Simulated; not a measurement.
# La₃N polymorphs, one row open

Method: DFT PBE, scalar-relativistic, plane waves, PAW. All cells share a 420 eV cutoff and Γ-centred k meshes spaced at most about 0.3 Å⁻¹ (about 0.25 or finer for metals, 2π included). No spin polarisation.

Temperature and zero-point effects are left out. Rows are sorted by volume; energies count from the lowest form computed. Coordination counts La atoms around N (those within 1.25 times the shortest such distance or 1.15 times the sum of covalent radii; a plus sign parts nearer from farther groups). The table shows 5 of 6 forms computed.

```tsv
row	form	source	atoms	coordination	V (Å³/atom)	gap on mesh (eV)	ΔE (meV/atom)
1	Cu3Au (L1_2) type, Pm-3m	invented	4	N 12	23.5	0	719
2	Im-3m	invented	4	N 6	24.9	0	?
3	Li3N type, P6/mmm	invented	4	N 2+6	27.5	0	98
4	P6_3/mmc	invented	8	N 6	34.6	0	4
5	P4mm	invented	4	N 1+4	37.0	0	0
```

The cell of row 2:

```
La N
1.0
    -2.91937    2.91937    2.91937
     2.91937   -2.91937    2.91937
     2.91937    2.91937   -2.91937
La N
3 1
Cartesian
  2.9194 0.0000 0.0000
  0.0000 2.9194 0.0000
  0.0000 0.0000 2.9194
  0.0000 0.0000 0.0000
```

Q: Estimate the missing energy, and say where the row ranks.

A: 0.89 eV/atom, which puts it above row 1, the highest in the table. Counting La atoms around N, row 2 has N 6 and the lowest form (row 5) has N 1+4.

An observed structure of this formula, if there is one, may be missing.

Cells relaxed within their symmetry can be saddle points. Some types were kept out of the candidates beforehand, so the set may lack a known form.
